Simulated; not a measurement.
## CeSi₂, single run

Input:

```yaml
crystal:
  lattice:
    - [3.98808, 0.0, 0.0]
    - [-1.99404, 3.453781, 0.0]
    - [0.0, 0.0, 5.386498]
  atoms:
    - { symbol: Ce, position: [0.0, 0.0, 0.0] }
    - { symbol: Si, position: [0.3333, 0.6667, 0.4] }
    - { symbol: Si, position: [0.6667, 0.3333, 0.6] }
  symmetry: { tolerance: 0.0003 }
kpoints:
  mp_grid: { grid: [5, 5, 4], shift: [0, 0, 0] }
magnetization:
  spin_polarized: false
scf:
  occupations: { method: fermi_dirac }
  mixing: { algorithm: broyden, beta: 1.0, ndim: 1, preconditioner: none }
  max_iter: 100
hamiltonian:
  pseudopotentials: { kind: paw }
  xc: r2scan
basis:
  ecutwfc: 500
output:
  forces: true
  stress: true
  eigenvalues: true
```

Launch command:

```bash
dft run input.yaml --threads 1 --pin off --max-ram 2560MiB --backend cpu --events-out ev --progress --plain --runs-dir out
```

Origin of the cell: a known structure type with other elements, at an estimated volume, so it need not be a known compound.

The smearing width isn't typed, so it takes its default of 0.1 eV.

Output (shortened):

```
SCF iter   1: F=—  HF=-7871.130296 eV  Δρ=1.13e-1  dr2=4.86e0  dr2_τ=4.90e-2
SCF iter   2: F=—  HF=-7888.515794 eV  Δρ=7.74e-2  dr2=5.62e0  dr2_τ=4.70e-1  defer=9  κ⁻¹=1.0e0(r=1)
SCF iter   3: F=—  HF=-7868.579550 eV  Δρ=1.74e-2  dr2=1.11e0  dr2_τ=1.88e-2  defer=12  κ⁻¹=1.0e0(r=1)
SCF iter   4: F=—  HF=-7869.607641 eV  Δρ=2.87e-2  dr2=3.52e0  dr2_τ=1.55e-2  defer=1  κ⁻¹=1.0e0(r=1)
[… 27 lines left out …]
SCF iter  32: F=—  HF=-7868.404306 eV  Δρ=4.74e-6  dr2=4.47e-8  dr2_τ=2.11e-9  κ⁻¹=1.0e0(r=1)
SCF iter  33: F=—  HF=-7868.404306 eV  Δρ=6.46e-6  dr2=1.75e-7  dr2_τ=2.70e-9  κ⁻¹=1.0e0(r=1)
SCF iter  34: F=—  HF=-7868.404306 eV  Δρ=5.43e-6  dr2=3.82e-8  dr2_τ=1.35e-9  κ⁻¹=1.0e0(r=1)
SCF iter  35: F=-7868.404306 eV  HF=-7868.404306 eV  Δρ=3.79e-6  dr2=1.85e-8  dr2_τ=8.61e-10
SCF 1 converged in 35 iterations: F = -7868.404306 eV  dr2 = 1.85e-8
SCF converged after 35 iterations
Stability not checked: this state was not tested for a lower state beside it, because the mixer in use, unlike msr1, does not test its closes by its own steps (another_mixer; see scf.mixing.algorithm and scf.lower_state_search)
Free energy (F): -7868.404306 eV
Harris-Foulkes:  -7868.404306 eV  (|F-HF|=1.56e-8)
Internal energy: -7868.153945 eV  (E = F + TS)
E sigma→0 (E₀):  -7868.279125 eV
[… 18 lines left out …]
  Σ components = -7868.404306   (vs F -7868.404306, Δ=0.00e0)
--- Forces (eV/Å), atoms counted from 1 ---
  atom   1  Ce    -0.000000     0.000000     0.000000
  atom   2  Si     0.000000    -0.000000     1.313387
  atom   3  Si    -0.000000     0.000000    -1.313387
  max |Σ_I F_I| component: 0.0 eV/Å
--- Stress (GPa, compression-positive) ---
       -6.471968       0.000000      -0.000000
        0.000000      -6.471968      -0.000000
       -0.000000      -0.000000     -14.230598
  P = ⅓ Tr σ = -9.0582 GPa (-90.582 kbar)
```

What is wrong with this input?

It holds mixing far too strong: `scf.mixing` typed as { algorithm: broyden, beta: 1.0, ndim: 1, preconditioner: none }. Self-consistency was reached. It reached the result of a sound input all the same, in 35 SCF iterations against 14.

Time: 9.7 s on 1 thread of Intel(R) Xeon(R) 6975P-C (Granite Rapids), on a shared host, peak memory 0.5 GiB, from the program's own first density.
